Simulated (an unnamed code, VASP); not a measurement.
# One calculation of HgSe, two programs

The input INCAR:

```
SYSTEM = HgSe
ALGO     = Normal         ! electronic algorithm
EDIFF    = 1E-6           ! SCF threshold, eV
ENCUT    = 520            ! plane-wave cutoff, eV
GGA      = PE             ! functional
ISIF     = 2              ! what is computed and relaxed
ISMEAR   = -1             ! smearing method
LASPH    = .TRUE.         ! aspherical terms in the spheres
LCHARG   = .FALSE.        ! write CHGCAR
LREAL    = .FALSE.        ! projectors in reciprocal space
LWAVE    = .FALSE.        ! write WAVECAR
NBANDS   = 16             ! bands
NELM     = 80             ! most SCF steps
PREC     = Accurate       ! precision mode
SIGMA    = 0.02           ! smearing width, eV
```

The input KPOINTS:

```
k-points
0
G
  6 6 6
  0 0 0
```

The input POSCAR:

```
HgSe
1.0
    0.0000000000      2.8693166983      2.8693166983
    2.8693166983      0.0000000000      2.8693166983
    2.8693166983      2.8693166983      0.0000000000
Hg Se
1 1
Direct
    0.0000000000      0.0000000000      0.0000000000
    0.5000000000      0.5000000000      0.5000000000
```

Input for the unnamed code:

```yaml
crystal:
  lattice:
    - [0.0, 2.8693166983, 2.8693166983]
    - [2.8693166983, 0.0, 2.8693166983]
    - [2.8693166983, 2.8693166983, 0.0]
  atoms:
    - { symbol: Hg, position: [0.0, 0.0, 0.0] }
    - { symbol: Se, position: [0.5, 0.5, 0.5] }
kpoints:
  mp_grid: { grid: [6, 6, 6] }
hamiltonian:
  xc: pbe
scf:
  occupations: { method: fermi_dirac, width: 0.02 }
  n_extra_bands: 4
output:
  forces: true
  stress: true
  eigenvalues: true
basis:
  xc_grid: 1
```

Alike in both runs: task single point; functional PBE; k mesh 6 × 6 × 6; occupations fermi-dirac, width 0.02 eV; no spin polarisation.

|  | VASP | unnamed code |
| --- | --- | --- |
| version | VASP 6.6.1 | unnamed code |
| potentials or method | VASP PAW PBE potentials, release 64 (Hg, Se) | plane waves |
| plane-wave cutoff (eV) | 520 | 420 |
| valence electrons in the cell | 18 | 36 |

```tsv
	VASP	unnamed code	unnamed code less VASP
pressure (GPa)	1.8	1.5	-0.31
```

The two sets of potentials don't hold the same shells in valence.

The runs have no spin-orbit coupling, so splittings on Hg are missing.

How long it took:

- unnamed code: 2 s of wall time on 4 threads (processor not recorded), started by `dft run input.yaml --threads 4 --pin off --max-ram 3686MiB --backend cpu --events-out ev --progress --plain --runs-dir out`.

Each time is that of a single run on a shared host, so it is rough. A run may also have computed things that aren't shown. The unnamed code was a development build.
